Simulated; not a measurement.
# Relaxing BiRh

Method: DFT PBE, scalar-relativistic, plane waves, PAW. Cutoff 420 eV, Γ-centred k mesh, Gaussian smearing, no spin polarisation in the final step.

BiRh was placed on the wurtzite structure type (P6_3mc, No. 186), with Bi in place of Zn, Rh in place of O, at a guessed volume.

```yaml
crystal:
  lattice:
    - [3.99408, 0.00000, 0.00000]
    - [-1.99704, 3.45898, 0.00000]
    - [0.00000, 0.00000, 6.39639]
  atoms:
    - { symbol: Bi, position: [0.33333, 0.66667, 0.00000] }
    - { symbol: Bi, position: [0.66667, 0.33333, 0.50000] }
    - { symbol: Rh, position: [0.33333, 0.66667, 0.38210] }
    - { symbol: Rh, position: [0.66667, 0.33333, 0.88210] }
```

Cell and atoms relax at zero pressure; the relaxation can't lower the symmetry of the start. After a coarse first stage the cell is made exact in the group found at 0.06 Å.

Formation energies are uncorrected and refer to the elements' standard structures at the same level.

**Question.** What does it relax into?

**Answer.** It keeps P6_3mc (No. 186), but not the shape of the type it started on. Conventional cell: a = 3.458 Å, c = 9.074 Å. Bi has 4 Rh at 2.68–2.74 Å and 6 Bi at 3.46 Å; Rh has 4 Bi at 2.68–2.74 Å and 6 Rh at 3.46 Å.

Space group P6_3mc (No. 186). a = 3.458 Å, b = 3.458 Å, c = 9.074 Å, α = 90.00°, β = 90.00°, γ = 120.00°
```tsv
atom	site	symmetry	x	y	z
Bi	2b	3m.	0.3333	0.6667	0.0399
Rh	2b	3m.	0.3333	0.6667	0.3422
```

**Question.** What are its volume, energy, density and gap?

**Answer.** The volume per atom is 23.49 Å³ and the density is 11.02 g/cm³. The energy over the elements is 0.24 eV/atom. The gap on the 18×18×6 mesh is 0 eV (a metal).

The final run used a 18×18×6 mesh on its 4-atom cell and 0.10 eV smearing. For metals, differences of a few meV/atom aren't resolved. Spin–orbit coupling is left out. Symmetry constrained the relaxation, so the result can be a saddle point.

Cost: 3 runs of about 7.8 core-minutes in all, on Arm Neoverse V1 (shared hosts).